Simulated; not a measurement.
A crystal relaxed with r2SCAN has space group Imm2 (No. 44) and a = 3.359 Å, b = 10.166 Å, c = 4.797 Å.

| atom | site | x | y | z |
| --- | --- | --- | --- | --- |
| Al | 2a | 0.0000 | 0.0000 | 0.0019 |
| Xx | 2b | 0.5000 | 0.0000 | 0.7956 |
| In | 4d | 0.5000 | 0.1631 | 0.5017 |
| Xx | 4d | 0.0000 | 0.1524 | 0.2246 |

The r2SCAN gap is direct at Γ: 0.92 eV. With HSE06 the gap is 1.60 eV and direct, at Γ. PBE gives a direct gap of 0.58 eV at Γ. Meshes: r2SCAN 10×10×10, HSE06 6×6×6, PBE 10×10×10.

Question: Which element is Xx?
A. P
B. N
C. Sb
D. As

Answer: B. Xx is N: an ordered 6-atom cell of AlIn₂N₃ on the zincblende lattice (Imm2). Al has 4 N at 1.88–1.95 Å; N has 2 Al at 1.95 Å and 2 In at 2.18 Å; In has 4 N at 2.14–2.18 Å; N has 1 Al at 1.88 Å and 3 In at 2.14–2.16 Å.

No spin polarisation. The prototype was imposed, so other structures may be more stable.

No spin-orbit coupling is included; it can move band edges with weight on the heavy atoms by tenths of an eV.

Timing: 6 timed runs behind this (inputs of 6 atoms) needed 19 s to 6.9 min of wall time each (median 80 s), on 4 threads of AMD EPYC (Zen 3). The hosts were shared with other jobs. The program was a development build.
